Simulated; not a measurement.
All numbers below come from DFT PBE, scalar-relativistic, plane waves, PAW. Settings: cutoff 420 eV, Γ-centred meshes spaced at most about 0.3 Å⁻¹, and about 0.25 Å⁻¹ or finer for metals (2π included), Gaussian smearing. No spin polarisation.

Temperature and zero-point effects are left out.

Question: Which of these relaxed structures of Bi₃O is the lowest in energy?
A.

```xyz
4
Lattice="3.3384 0.0000 0.0000 0.0000 3.3384 0.0000 0.0000 0.0000 8.7348" Properties=species:S:1:pos:R:3 pbc="T T T"
Bi    1.6692    1.6692    7.1967
Bi    0.0000    0.0000    4.3674
Bi    1.6692    1.6692    1.5381
O     0.0000    0.0000    0.0000
```

B.

```xyz
8
Lattice="5.9105 0.0000 0.0000 0.0000 5.9105 0.0000 0.0000 0.0000 5.9105" Properties=species:S:1:pos:R:3 pbc="T T T"
Bi    1.4776    0.0000    2.9552
Bi    2.9552    4.4329    0.0000
Bi    4.4329    0.0000    2.9552
Bi    2.9552    1.4776    0.0000
Bi    0.0000    2.9552    4.4329
Bi    0.0000    2.9552    1.4776
O     0.0000    0.0000    0.0000
O     2.9552    2.9552    2.9552
```

C.

```xyz
4
Lattice="0.0000 3.6776 3.6776 3.6776 0.0000 3.6776 3.6776 3.6776 0.0000" Properties=species:S:1:pos:R:3 pbc="T T T"
Bi    0.0000    0.0000    0.0000
Bi    1.8388    1.8388    1.8388
Bi    5.5164    5.5164    5.5164
O     3.6776    3.6776    3.6776
```

Answer: A. The next of these, C, lies 230 meV/atom higher. Forms: A P4/mmm; C BiF3 (D0_3) type, Fm-3m; B Pm-3n. Counting Bi atoms around O (those within 1.25 times the shortest such distance or 1.15 times the sum of covalent radii; a plus sign parts nearer from farther groups; the shortest distance is added where it is long for a bond): A has O 8 from 2.8 Å; C has O 8+6 from 3.2 Å; B has O 12 from 3.3 Å. All come from invented guesses. The lowest form computed isn't among them: it has space group R3 (No. 146), 31.0 Å³/atom and lies 178 meV/atom below the best shown.

These runs have no spin–orbit coupling, which can matter for Bi. In P4/mmm, Fm-3m an odd number of electrons in the primitive cell allows no gap without spin; a larger cell or a magnetic state could open one. Cells relaxed within their symmetry can be saddle points. Some types were kept out of the candidates beforehand, so the set may lack a known form.
